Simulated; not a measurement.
# Forms of ZrTi2B3: one energy to predict

The calculation used an electronic-structure code, DFT PBE, scalar-relativistic, plane waves, PAW. All cells share a 420 eV cutoff and Γ-centred k meshes spaced at most about 0.3 Å⁻¹ (about 0.25 or finer for metals, 2π included). No spin polarisation.

These are static total energies at zero pressure. Rows are sorted by volume; energies count from the lowest form computed. Coordination counts B atoms around Ti and Zr (those within 1.25 times the shortest such distance or 1.15 times the sum of covalent radii, 1.27 where that leaves under three; a plus sign parts nearer from farther groups; a slash parts the counts of unlike sites). The table shows 5 of 7 forms computed.

```
row    form    source  atoms    coordination  V (Å³/atom)  gap on mesh (eV)  ΔE (meV/atom)
  1    Cmcm  invented     12  Zr 7, Ti 6+1/7         11.7                 0              0
  2    Cmcm  invented     12    Zr 7, Ti 6+1         11.7                 0              7
  3  P6/mmm  invented      6      Zr 6, Ti 6         12.5                 0              ?
  4   P-3m1  invented      6      Zr 6, Ti 6         12.7                 0            428
  5   P-6m2  invented      6      Zr 6, Ti 6         12.9                 0            433
```

The cell of row 3:

```
Zr Ti B
1.0
     4.94101    0.00000    0.00000
    -2.47051    4.27904    0.00000
     0.00000    0.00000    3.54533
Zr Ti B
1 2 3
Direct
  0.00000 0.00000 0.50000
  0.66667 0.33333 0.00000
  0.33333 0.66667 0.00000
  0.50000 0.50000 0.50000
  0.50000 0.00000 0.50000
  0.00000 0.50000 0.50000
```

**Question.** Estimate the missing energy, and say where the row ranks.

**Answer.** 0.38 eV/atom, which puts it above row 2 and below row 4. Counting B atoms around Ti and Zr, row 3 has Zr 6, Ti 6 and the lowest form (row 1) has Zr 7, Ti 6+1/7. The lowest form (row 1) holds B–B chains (shortest 1.80 Å); in row 3 the shortest B–B distance is 2.47 Å.

An observed structure of this formula, if there is one, may be missing.

Cells relaxed within their symmetry can be saddle points. Some candidate types were left out of the draw beforehand, so a known form may be missing.
